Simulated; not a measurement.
# SiTe2: how the settings move a single-point run

Question: which choices in the input matter for SiTe2? The cell is built on a prototype (CdI2 type) and needn't be the phase found in nature.

Method: reference: DFT, PBEsol, plane waves, PAW.

2 further runs of the same task are left out: 2 that didn't finish. Runs told in other sessions of the task aren't counted.

### 1 Starting point

Symmetry: P-3m1, No. 164, trigonal system. The conventional cell has a = 3.783 Å, b = 3.783 Å, c = 6.759 Å, α = 90.00°, β = 90.00°, γ = 120.00°. Si (site symmetry -3m) has 6 Te at 2.71 Å in its first shell of neighbours. Around Te (site symmetry 3m) lie 3 Si at 2.71 Å.

Structure file:

```xyz
3
Lattice="3.7829 0.0000 0.0000 -1.8914 3.2761 0.0000 0.0000 0.0000 6.7590" Properties=species:S:1:pos:R:3 pbc="T T T"
Si    0.0000    0.0000    0.0000
Te    0.0000    2.1840    1.6119
Te    1.8914    1.0920    5.1471
```

### 2 The reference run

Input file input.yaml:

```yaml
crystal:
  lattice:
    - [3.7828591168, 0.0, 0.0]
    - [-1.8914295584, 3.276052094, 0.0]
    - [0.0, 0.0, 6.7589748434]
  atoms:
    - { symbol: Si, position: [0.0, 0.0, 0.0] }
    - { symbol: Te, position: [0.3333333333, 0.6666666667, 0.2384782037] }
    - { symbol: Te, position: [0.6666666667, 0.3333333333, 0.7615217963] }
kpoints:
  mp_grid: { grid: [6, 6, 4] }
hamiltonian:
  xc: pbesol
scf:
  occupations: { method: fermi_dirac, width: 0.02 }
  n_extra_bands: 4
output:
  forces: true
  stress: true
  eigenvalues: true
```

Launch:

```sh
$ dft run input.yaml --threads 4 --pin off --max-ram 3686MiB --backend cpu --events-out ev --progress --plain --runs-dir out
```

What it wrote, shortened:

```text
Warning: RAYON_NUM_THREADS=4 ignored (pool sized by the plan → 4); use --threads N
scf.n_extra_bands = 4 over 18 filled bands (N_el = 36.0): the run solves 22 bands
[...]
Pseudopotentials: kind: paw
Pseudopotential: Si, paw, valence charge 4, recommended cutoff 420 eV (normal), Si.paw
Pseudopotential: Te, paw, valence charge 16, recommended cutoff 420 eV (normal), Te.paw
Functional definition: PBEsol
[...]
Crystal: 3 atoms, lattice volume = 83.763 Å³
Basis set: ecut = 420 eV, 1619 PW (Γ), exchange–correlation on 54×54×96 points (8 copies of the dense FFT grid, shifted against one another)
Bands: 22, of which v1, the nominal top of the filled ones, is band 18 counted from 1 (17 counted from 0)
Symmetry: 12 space group operations
Space group: P-3m1 (ITA 164), of the structure as read, at distance tolerance 4.4e-5 Å
k-points: 24 of 144
[...]
SCF iter   1: F=—  HF=-14424.473781 eV  |F-HF|=—  |Δ(HF+E_count)|=         —  Δρ=2.65e-3  dr2=6.81e-3  ethr=1.77e-3  ⟨swp⟩=7.1  Hψ=2743  notcnv=0
[...]
SCF iter   6: F=-14424.471319 eV  HF=-14424.471319 eV  |F-HF|=6.73e-8  |Δ(HF+E_count)|=   7.39e-8  Δρ=8.15e-6  dr2=7.16e-8  ethr=2.78e-10  ⟨swp⟩=6.2  Hψ=2518  notcnv=0
[...]
SCF converged after 6 iterations
Free energy (F): -14424.471319 eV
[...]
E sigma→0 (E₀):  -14424.469590 eV
Entropy (-TS):   -0.003457 eV (-1.152 meV/atom)
Fermi energy:    8.444589 eV
[...]
--- Forces (eV/Å), atoms counted from 1 ---
  atom   1  Si     0.00000000     0.00000000     0.00000000
  atom   2  Te     0.00000000    -0.00000000     0.02809732
  atom   3  Te     0.00000000     0.00000000    -0.02809732
[...]
--- Stress (GPa, compression-positive) ---
       -1.578841       0.000000      -0.000000
        0.000000      -1.578841       0.000000
        0.000000       0.000000      -0.181077
  P = ⅓ Tr σ = -1.1129 GPa (-11.129 kbar)
--- Band table (eV; the first three rows and the last of 24) ---
  k-point 0: bands = ["-28.2258", "-28.2258", "-28.2255", "-28.2255", "-28.1800", "-28.1800", "-28.1769", "-28.1769", "-28.1663", "-28.1643", "-5.1387", "-3.1070", "1.7390", "7.6792", "7.8074", "7.8074", "8.3058", "8.3058", "9.3482", "11.5623", "11.7569", "11.7569"]
[...]
```

Wall time 1.6 s (4 threads of Arm Neoverse N1, shared host); peak memory 0.37 GiB.

### 3 A further run, with the input changed

input.yaml: that of step 2 with these lines changed.

```diff
@@ -14,3 +14,3 @@
 scf:
-  occupations: { method: fermi_dirac, width: 0.02 }
+  occupations: { method: fixed }
   n_extra_bands: 4
```

Launch:

```sh
$ dft run input.yaml --threads 4 --pin off --max-ram 3686MiB --backend cpu --events-out ev --progress --plain --runs-dir out
```

What it wrote, shortened:

```text
Warning: RAYON_NUM_THREADS=4 ignored (pool sized by the plan → 4); use --threads N
scf.n_extra_bands = 4 over 18 filled bands (N_el = 36.0): the run solves 22 bands
[...]
[... 4 set-up lines as earlier in the session ...]
[...]
Crystal: 3 atoms, lattice volume = 83.763 Å³
Basis set: ecut = 420 eV, 1619 PW (Γ), exchange–correlation on 54×54×96 points (8 copies of the dense FFT grid, shifted against one another)
Bands: 22, of which v1, the nominal top of the filled ones, is band 18 counted from 1 (17 counted from 0)
[... 2 set-up lines as earlier in the session ...]
k-points: 24 of 144
[...]
SCF iter   1: F=—  HF=-14424.344392 eV  |F-HF|=—  |Δ(HF+E_count)|=         —  Δρ=3.98e-3  dr2=2.00e-2  ethr=1.77e-3  ⟨swp⟩=4.9  Hψ=2237  notcnv=0  defer=37
[...]
SCF iter   7: F=-14424.338625 eV  HF=-14424.338625 eV  |F-HF|=2.84e-10  |Δ(HF+E_count)|=   6.47e-8  Δρ=3.30e-6  dr2=1.47e-8  ethr=2.78e-10  ⟨swp⟩=8.2  Hψ=2600  notcnv=0
[...]
SCF converged after 7 iterations
Free energy (F): -14424.338625 eV
[...]
E sigma→0 (E₀):  -14424.338625 eV
Fermi energy:    8.668465 eV
[...]
--- Forces (eV/Å), atoms counted from 1 ---
  atom   1  Si     0.00000000     0.00000000     0.00000000
  atom   2  Te    -0.00000000    -0.00000000    -0.17472859
  atom   3  Te    -0.00000000     0.00000000     0.17472859
[...]
--- Stress (GPa, compression-positive) ---
       -0.278638       0.000000       0.000000
        0.000000      -0.278638       0.000000
        0.000000       0.000000      -1.463957
  P = ⅓ Tr σ = -0.6737 GPa (-6.737 kbar)
--- Band table (eV; the first three rows and the last of 24) ---
[... band rows left out ...]
[...]
```

Wall time 1.8 s (4 threads of Arm Neoverse N1, shared host); peak memory 0.37 GiB.

### 4 A look at that input

The run converged and reported no error, with warnings (band overlap at count, metallic iterate). That alone doesn't make the input a sound one.

The suspect setting: scf.occupations.method is fixed; scf.occupations.width is missing. The risk: fixed occupations where they can't hold. It still converged here, which does not make the setting sound.

The way back: set scf.occupations.method to fermi_dirac and scf.occupations.width to 0.02.

Changing the smearing moves the energy by +43.7 meV/atom (σ→0 values), and the pressure goes from -1.1 to -0.7 GPa and the largest force goes from 0.03 to 0.17 eV/Å. Cost: 7 SCF cycles against 6.

### 5 Changing settings: preconditioner kerker

input.yaml: that of step 2 with these lines changed.

```diff
@@ -16,2 +16,3 @@
   n_extra_bands: 4
+  mixing: { preconditioner: kerker }
 output:
```

Launch:

```sh
$ dft run input.yaml --threads 4 --pin off --max-ram 3686MiB --backend cpu --events-out ev --progress --plain --runs-dir out
```

What it wrote, shortened:

```text
Warning: RAYON_NUM_THREADS=4 ignored (pool sized by the plan → 4); use --threads N
scf.n_extra_bands = 4 over 18 filled bands (N_el = 36.0): the run solves 22 bands
[...]
[... 4 set-up lines as earlier in the session ...]
[...]
Crystal: 3 atoms, lattice volume = 83.763 Å³
Basis set: ecut = 420 eV, 1619 PW (Γ), exchange–correlation on 54×54×96 points (8 copies of the dense FFT grid, shifted against one another)
Bands: 22, of which v1, the nominal top of the filled ones, is band 18 counted from 1 (17 counted from 0)
[... 2 set-up lines as earlier in the session ...]
k-points: 24 of 144
[...]
SCF iter   1: F=—  HF=-14424.473781 eV  |F-HF|=—  |Δ(HF+E_count)|=         —  Δρ=2.65e-3  dr2=6.81e-3  ethr=1.77e-3  ⟨swp⟩=7.1  Hψ=2743  notcnv=0
[...]
SCF iter   8: F=-14424.471319 eV  HF=-14424.471319 eV  |F-HF|=1.10e-8  |Δ(HF+E_count)|=   3.97e-8  Δρ=3.08e-6  dr2=1.65e-8  ethr=2.78e-10  ⟨swp⟩=5.0  Hψ=1763  notcnv=0
[...]
SCF converged after 8 iterations
Free energy (F): -14424.471319 eV
[...]
E sigma→0 (E₀):  -14424.469590 eV
Entropy (-TS):   -0.003458 eV (-1.153 meV/atom)
Fermi energy:    8.444582 eV
[...]
--- Forces (eV/Å), atoms counted from 1 ---
  atom   1  Si    -0.00000000    -0.00000000     0.00000000
  atom   2  Te    -0.00000000    -0.00000000     0.02801074
  atom   3  Te    -0.00000000     0.00000000    -0.02801074
[...]
--- Stress (GPa, compression-positive) ---
       -1.578574      -0.000000       0.000000
        0.000000      -1.578574       0.000000
        0.000000       0.000000      -0.181139
  P = ⅓ Tr σ = -1.1128 GPa (-11.128 kbar)
--- Band table (eV; the first three rows and the last of 24) ---
[... band rows left out ...]
[...]
```

Wall time 1.7 s (4 threads of Arm Neoverse N1, shared host); peak memory 0.37 GiB.

Same state: the changed mixing leaves the energy within 0.5 meV/atom. Cost: 8 SCF cycles against 6.

### 6 Changed: occupations.method gaussian, occupations.width 0.5

input.yaml: that of step 2 with these lines changed.

```diff
@@ -14,3 +14,3 @@
 scf:
-  occupations: { method: fermi_dirac, width: 0.02 }
+  occupations: { method: gaussian, width: 0.5 }
   n_extra_bands: 4
```

Launch:

```sh
$ dft run input.yaml --threads 4 --pin off --max-ram 3686MiB --backend cpu --events-out ev --progress --plain --runs-dir out
```

What it wrote, shortened:

```text
Warning: RAYON_NUM_THREADS=4 ignored (pool sized by the plan → 4); use --threads N
scf.n_extra_bands = 4 over 18 filled bands (N_el = 36.0): the run solves 22 bands
[...]
[... 4 set-up lines as earlier in the session ...]
[...]
Crystal: 3 atoms, lattice volume = 83.763 Å³
Basis set: ecut = 420 eV, 1619 PW (Γ), exchange–correlation on 54×54×96 points (8 copies of the dense FFT grid, shifted against one another)
Bands: 22, of which v1, the nominal top of the filled ones, is band 18 counted from 1 (17 counted from 0)
[... 2 set-up lines as earlier in the session ...]
k-points: 24 of 144
[...]
SCF iter   1: F=—  HF=-14424.569841 eV  |F-HF|=—  |Δ(HF+E_count)|=         —  Δρ=2.66e-3  dr2=7.00e-3  ethr=1.77e-3  ⟨swp⟩=5.7  Hψ=2412  notcnv=0
[...]
SCF iter   6: F=-14424.567408 eV  HF=-14424.567408 eV  |F-HF|=2.52e-9  |Δ(HF+E_count)|=   8.80e-8  Δρ=4.22e-6  dr2=1.44e-8  ethr=2.78e-10  ⟨swp⟩=6.4  Hψ=2435  notcnv=0
[...]
SCF converged after 6 iterations
Free energy (F): -14424.567408 eV
[...]
E sigma→0 (E₀):  -14424.476648 eV
Entropy (-TS):   -0.181520 eV (-60.507 meV/atom)
Fermi energy:    8.451899 eV
[...]
--- Forces (eV/Å), atoms counted from 1 ---
  atom   1  Si    -0.00000000     0.00000000     0.00000000
  atom   2  Te     0.00000000    -0.00000000     0.07752294
  atom   3  Te     0.00000000     0.00000000    -0.07752294
[...]
--- Stress (GPa, compression-positive) ---
       -1.319430       0.000000       0.000000
        0.000000      -1.319430       0.000000
       -0.000000       0.000000       0.024257
  P = ⅓ Tr σ = -0.8715 GPa (-8.715 kbar)
--- Band table (eV; the first three rows and the last of 24) ---
[... band rows left out ...]
[...]
```

It took 1.6 s on 4 threads of Arm Neoverse N1, shared host; peak memory 0.37 GiB.

Changing the smearing moves the energy by -2.4 meV/atom (σ→0 values), and the largest force goes from 0.03 to 0.08 eV/Å.

### 7 Changed: occupations.width 0.2

input.yaml: that of step 2 with these lines changed.

```diff
@@ -14,3 +14,3 @@
 scf:
-  occupations: { method: fermi_dirac, width: 0.02 }
+  occupations: { method: fermi_dirac, width: 0.2 }
   n_extra_bands: 4
```

Launch:

```sh
$ dft run input.yaml --threads 4 --pin off --max-ram 3686MiB --backend cpu --events-out ev --progress --plain --runs-dir out
```

What it wrote, shortened:

```text
Warning: RAYON_NUM_THREADS=4 ignored (pool sized by the plan → 4); use --threads N
scf.n_extra_bands = 4 over 18 filled bands (N_el = 36.0): the run solves 22 bands
[...]
[... 4 set-up lines as earlier in the session ...]
[...]
Crystal: 3 atoms, lattice volume = 83.763 Å³
Basis set: ecut = 420 eV, 1619 PW (Γ), exchange–correlation on 54×54×96 points (8 copies of the dense FFT grid, shifted against one another)
Bands: 22, of which v1, the nominal top of the filled ones, is band 18 counted from 1 (17 counted from 0)
[... 2 set-up lines as earlier in the session ...]
k-points: 24 of 144
[...]
SCF iter   1: F=—  HF=-14424.574726 eV  |F-HF|=—  |Δ(HF+E_count)|=         —  Δρ=2.67e-3  dr2=7.06e-3  ethr=1.77e-3  ⟨swp⟩=6.2  Hψ=2544  notcnv=0
[...]
SCF iter   6: F=-14424.572266 eV  HF=-14424.572266 eV  |F-HF|=1.80e-9  |Δ(HF+E_count)|=   9.88e-8  Δρ=4.21e-6  dr2=1.50e-8  ethr=2.78e-10  ⟨swp⟩=6.1  Hψ=2394  notcnv=0
[...]
SCF converged after 6 iterations
Free energy (F): -14424.572266 eV
[...]
E sigma→0 (E₀):  -14424.475861 eV
Entropy (-TS):   -0.192810 eV (-64.270 meV/atom)
Fermi energy:    8.452810 eV
[...]
--- Forces (eV/Å), atoms counted from 1 ---
  atom   1  Si     0.00000000    -0.00000000     0.00000000
  atom   2  Te    -0.00000000    -0.00000000     0.07963482
  atom   3  Te     0.00000000     0.00000000    -0.07963482
[...]
--- Stress (GPa, compression-positive) ---
       -1.285282       0.000000       0.000000
       -0.000000      -1.285282       0.000000
        0.000000       0.000000       0.014088
  P = ⅓ Tr σ = -0.8522 GPa (-8.522 kbar)
--- Band table (eV; the first three rows and the last of 24) ---
[... band rows left out ...]
[...]
```

Wall time 1.7 s (4 threads of Arm Neoverse N1, shared host); peak memory 0.37 GiB.

Changing the smearing moves the energy by -2.1 meV/atom (σ→0 values), and the largest force goes from 0.03 to 0.08 eV/Å.

### 8 Variant: ecutwfc 600

input.yaml: that of step 2 with these lines changed.

```diff
@@ -20 +20,3 @@
   eigenvalues: true
+basis:
+  ecutwfc: 600
```

Launch:

```sh
$ dft run input.yaml --threads 4 --pin off --max-ram 3686MiB --backend cpu --events-out ev --progress --plain --runs-dir out
```

What it wrote, shortened:

```text
Warning: RAYON_NUM_THREADS=4 ignored (pool sized by the plan → 4); use --threads N
scf.n_extra_bands = 4 over 18 filled bands (N_el = 36.0): the run solves 22 bands
[...]
[... 4 set-up lines as earlier in the session ...]
[...]
Crystal: 3 atoms, lattice volume = 83.763 Å³
Basis set: ecut = 600 eV, 2805 PW (Γ), exchange–correlation on 64×64×108 points (8 copies of the dense FFT grid, shifted against one another)
Bands: 22, of which v1, the nominal top of the filled ones, is band 18 counted from 1 (17 counted from 0)
[... 2 set-up lines as earlier in the session ...]
k-points: 24 of 144
[...]
SCF iter   1: F=—  HF=-14424.476430 eV  |F-HF|=—  |Δ(HF+E_count)|=         —  Δρ=2.69e-3  dr2=6.85e-3  ethr=1.77e-3  ⟨swp⟩=7.2  Hψ=2757  notcnv=0
[...]
SCF iter   6: F=-14424.473867 eV  HF=-14424.473867 eV  |F-HF|=7.36e-8  |Δ(HF+E_count)|=   5.08e-8  Δρ=8.61e-6  dr2=7.59e-8  ethr=2.78e-10  ⟨swp⟩=7.0  Hψ=2580  notcnv=0
[...]
SCF converged after 6 iterations
Free energy (F): -14424.473867 eV
[...]
E sigma→0 (E₀):  -14424.472139 eV
Entropy (-TS):   -0.003456 eV (-1.152 meV/atom)
Fermi energy:    8.444445 eV
[...]
--- Forces (eV/Å), atoms counted from 1 ---
  atom   1  Si     0.00000000    -0.00000000     0.00000000
  atom   2  Te     0.00000000    -0.00000000     0.02771245
  atom   3  Te     0.00000000     0.00000000    -0.02771245
[...]
--- Stress (GPa, compression-positive) ---
       -1.583092       0.000000       0.000000
       -0.000000      -1.583092       0.000000
        0.000000       0.000000      -0.184178
  P = ⅓ Tr σ = -1.1168 GPa (-11.168 kbar)
--- Band table (eV; the first three rows and the last of 24) ---
[... band rows left out ...]
[...]
```

It took 2.6 s on 4 threads of Arm Neoverse N1, shared host; peak memory 0.43 GiB.

Changing the cutoff moves the energy by -0.8 meV/atom. More plane waves (600 against 420 eV) lower the energy, so the reference carries at least that much basis error. Cost: 2.6 s against 1.6 s.

### 9 Variant: occupations.method gaussian, occupations.width 0.05

input.yaml: that of step 2 with these lines changed.

```diff
@@ -14,3 +14,3 @@
 scf:
-  occupations: { method: fermi_dirac, width: 0.02 }
+  occupations: { method: gaussian, width: 0.05 }
   n_extra_bands: 4
```

Launch:

```sh
$ dft run input.yaml --threads 4 --pin off --max-ram 3686MiB --backend cpu --events-out ev --progress --plain --runs-dir out
```

What it wrote, shortened:

```text
Warning: RAYON_NUM_THREADS=4 ignored (pool sized by the plan → 4); use --threads N
scf.n_extra_bands = 4 over 18 filled bands (N_el = 36.0): the run solves 22 bands
[...]
[... 4 set-up lines as earlier in the session ...]
[...]
Crystal: 3 atoms, lattice volume = 83.763 Å³
Basis set: ecut = 420 eV, 1619 PW (Γ), exchange–correlation on 54×54×96 points (8 copies of the dense FFT grid, shifted against one another)
Bands: 22, of which v1, the nominal top of the filled ones, is band 18 counted from 1 (17 counted from 0)
[... 2 set-up lines as earlier in the session ...]
k-points: 24 of 144
[...]
SCF iter   1: F=—  HF=-14424.473751 eV  |F-HF|=—  |Δ(HF+E_count)|=         —  Δρ=2.64e-3  dr2=6.75e-3  ethr=1.77e-3  ⟨swp⟩=6.8  Hψ=2709  notcnv=0
[...]
SCF iter   6: F=-14424.471299 eV  HF=-14424.471299 eV  |F-HF|=6.45e-8  |Δ(HF+E_count)|=   8.15e-8  Δρ=7.86e-6  dr2=6.84e-8  ethr=2.78e-10  ⟨swp⟩=6.2  Hψ=2321  notcnv=0
[...]
SCF converged after 6 iterations
Free energy (F): -14424.471299 eV
[...]
E sigma→0 (E₀):  -14424.469582 eV
Entropy (-TS):   -0.003433 eV (-1.144 meV/atom)
Fermi energy:    8.443701 eV
[...]
--- Forces (eV/Å), atoms counted from 1 ---
  atom   1  Si     0.00000000     0.00000000     0.00000000
  atom   2  Te    -0.00000000    -0.00000000     0.02760775
  atom   3  Te    -0.00000000     0.00000000    -0.02760775
[...]
--- Stress (GPa, compression-positive) ---
       -1.577160      -0.000000       0.000000
        0.000000      -1.577160       0.000000
        0.000000       0.000000      -0.186923
  P = ⅓ Tr σ = -1.1137 GPa (-11.137 kbar)
--- Band table (eV; the first three rows and the last of 24) ---
[... band rows left out ...]
[...]
```

Wall time 1.7 s (4 threads of Arm Neoverse N1, shared host); peak memory 0.37 GiB.

Changing the smearing leaves the energy as it was (0.0 meV/atom).

### 10 Comparison

```tsv
run	ending	energy change	pressure (GPa)	gap (eV)	force (eV/Å)	cycles	time
reference	converged	0	-1.1	0.00	0.03	6	1.6 s
1: occupations.method fixed, width left out	converged	+43.7 meV/atom (σ→0)	-0.7	0.00	0.17	7	1.8 s
2: preconditioner kerker	converged	0.0 meV/atom	-1.1	0.00	0.03	8	1.7 s
3: occupations.method gaussian, occupations.width 0.5	converged	-2.4 meV/atom (σ→0)	-0.9	0.00	0.08	6	1.6 s
4: occupations.width 0.2	converged	-2.1 meV/atom (σ→0)	-0.9	0.00	0.08	6	1.7 s
5: ecutwfc 600	converged	-0.8 meV/atom	-1.1	0.00	0.03	6	2.6 s
6: occupations.method gaussian, occupations.width 0.05	converged	0.0 meV/atom (σ→0)	-1.1	0.00	0.03	6	1.7 s
```

Residual by cycle in the longest SCF loop of each run; runs are numbered as in the table. The quantity is the density residual dr2, in eV.

```tsv
cycle	reference	run 1	run 2	run 3	run 4	run 5	run 6
1	0.00681	0.02	0.00681	0.007	0.00706	0.00685	0.00675
2	3.9e-4	0.0027	0.00323	3.0e-4	3.0e-4	4.1e-4	3.9e-4
3	1.0e-4	4.5e-4	3.4e-4	7.7e-5	7.4e-5	1.2e-4	9.7e-5
4	3.8e-6	3.2e-5	8.3e-5	6.0e-6	5.6e-6	7.1e-6	3.0e-6
5	5.4e-7	1.8e-6	1.2e-5	3.6e-7	3.9e-7	7.4e-7	4.5e-7
6	7.2e-8	1.0e-7	1.2e-6	1.4e-8	1.5e-8	7.6e-8	6.8e-8
7	-	1.5e-8	1.7e-7	-	-	-	-
8	-	-	1.6e-8	-	-	-	-
```

What this shows: Run 1 forced a fixed filling on bands that overlap, as the log warns, so it is not on the ground state. Semilocal functionals close small gaps, and spin-orbit coupling, left out here, moves these band edges, so the missing gap need not be the real solid's.
